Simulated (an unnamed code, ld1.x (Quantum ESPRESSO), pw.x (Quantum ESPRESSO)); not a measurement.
**Equation-of-state test of one TM potential (niobium (Nb))**

ld1.x (Quantum ESPRESSO) 7.5 input, shortened:

```
&input
   title='Nb', zed=41., rel=1, dft='PBESOL', iswitch=3,
   config='[Kr] 4d4 5s0 5p0'
 /
 &inputp
   pseudotype=2, tm=.true., lloc=0,
   nlcc=.false.
 /
3
5P  2  1   0.00   0.00  3.60  3.60  0.0
4D  3  2   4.00   0.00  1.55  1.55  0.0
5S  1  0   0.00   0.00  2.50  2.50  0.0
 &test
   configts(1)='4d4 5s0 5p0'
 /
```

Atomic tests: cutoffs needed: 40 Ry and 50 Ry (the cutoffs (Ry, on a coarse ladder) from which the occupation-weighted sum of valence levels, in a spherical-Bessel basis at the reference potential, stays within 10 and 1 mRy of its value at 400 Ry); ghost test: no extra level below or beside the all-electron valence levels (p, d, s, f tested) (spherical-Bessel basis up to 400 Ry, 20 bohr box); largest excitation error: -228 meV (all-electron minus pseudo) for 4d2 5s0 5p0, out of 7 test configurations.

Crystal test: fcc Nb in pw.x 7.5, no spin, 14³ k-points, Fermi–Dirac smearing 0.01 Ry, cutoffs 60/240 Ry. The reference is all-electron LAPW (unnamed code) with the same functional, mesh and smearing; V0 and B0 come from Birch–Murnaghan fits to the pressures at five volumes. Errors are pseudo minus all-electron; Δ is the rms difference of the E(V) curves that follow from these fits, minima aligned, over ±6 % about the mean V0. Mesh and smearing are coarse, so the numbers serve the comparison and aren't converged zero-temperature values; the lattice is a test structure that the element need not adopt.

All-electron: a0 = 4.172 Å (V0 = 18.15 Å³/atom), B0 = 173.4 GPa.

Q: How far does the potential miss the all-electron equation of state?

A: mean pressure error (GPa): +4.88; a0 (Å): 4.209; a0 error (%): +0.89; B0 error (%): -0.1; Δ (meV/atom): 18.5. The largest radius (3.60 bohr) exceeds half the bond length (2.79 bohr), so the spheres overlap, which is one possible source of error among others. This is a poor potential for the solid.

```tsv
V (Å³/atom)	P all-electron (GPa)	P pseudo (GPa)
17.222	10.03	15.84
17.675	4.84	10.14
18.128	0.22	5.05
18.581	-3.89	0.53
19.034	-7.55	-3.51
```

Q: At the middle volume, how do free energy and pressure move when the wave cutoff is lowered (ecutrho kept at four times it)?

A:

| cutoff (Ry) | shift of F (meV/atom) | shift of P (GPa) |
| --- | --- | --- |
| 27 | +783.0 | -23.12 |
| 36 | +129.4 | -5.30 |
| 48 | +9.5 | -0.60 |

The run at the middle volume (104 k-points, 9 iterations) took about 12 s on one core of a shared host (Neoverse-V1, 32 threads, 247 GiB, load 15).
